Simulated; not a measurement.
Theory: DFT PBE, scalar-relativistic, plane waves, PAW. All cells share a 420 eV cutoff and Γ-centred k meshes spaced about 0.3 Å⁻¹ or finer (0.25 for metals, 2π included). No spin polarisation.

Temperature and zero-point effects are left out.

Two relaxed structures of PC5:

1.

Space group P-31m (No. 162). a = 4.525 Å, b = 4.525 Å, c = 7.908 Å, α = 90.00°, β = 90.00°, γ = 120.00°
```tsv
atom	site	symmetry	x	y	z
P	2e	3.m	0.0000	0.0000	0.3505
C	4h	3..	0.6667	0.3333	0.2772
C	6k	..m	0.6325	0.6325	0.2823
```

2.

Space group P31m (No. 157). a = 4.530 Å, b = 4.530 Å, c = 4.443 Å, α = 90.00°, β = 90.00°, γ = 120.00°
```
atom  site  symmetry       x       y       z
   P    1a       3.m  0.0000  0.0000  0.1393
   C    2b       3.. 0.6667  0.3333  0.0084
   C    3c       ..m  0.0000  0.3681  0.0180
```

Question: Which would you expect to be lower, and how large is the difference?

Answer: Cell 1 is lower, by 63 meV/atom. Cell 1 has space group P-31m (No. 162), 11.7 Å³/atom and no gap on its mesh; cell 2 has space group P31m (No. 157), 13.2 Å³/atom and no gap. Cell 1 holds P–P pairs (shortest 2.36 Å) and C–C nets (shortest 1.44 Å); cell 2 holds C–C nets (shortest 1.44 Å). Even the lower one lies +0.34 eV/atom against the reference forms of the elements (uncorrected), so neither is stable at this level. In cell 1, P has 3 C at 1.75 Å and 1 P at 2.36 Å; C on a site of symmetry 3 has 3 C at 1.44 Å; around C on a site of symmetry m lie 2 C at 1.44 Å and 1 P at 1.75 Å. In cell 2, P is surrounded by 3 C at 1.75 Å; C on a site of symmetry 3 is surrounded by 3 C at 1.44 Å; around C on a site of symmetry m lie 2 C at 1.44 Å and 1 P at 1.75 Å. Both come from trial cells of a structure search.

Weakly bound directions are ill-defined at this level, which has no dispersion term (P-31m, P31m), and this can change margins and order among such cells. In P31m an odd number of electrons in the primitive cell allows no gap without spin; a larger cell or a magnetic state could open one. Trial moments fell under 0.15 μB along the way in P-31m and P31m; another start might hold them. With atoms moved at random, cell 1 came back. Cell 2 had no clear such test and can be a saddle point.

Wall times, where recorded: PBE single point (4 runs, 6 to 12 atoms), 18 to 26 s each on one thread; PBE cell relaxation (2 runs, 6 to 12 atoms), 55 s to 5.4 min each on one thread; PBE phonon run, 11 min on 3 threads. They ran on Arm Neoverse V1. Launch command of the longest: `dft run input.yaml --threads 3 --pin off --max-ram 7680MiB --backend cpu --events-out ev --progress --plain --runs-dir out`. Each time covers all that its run computed. The hosts were shared, so the times are rough. The program was a development build.
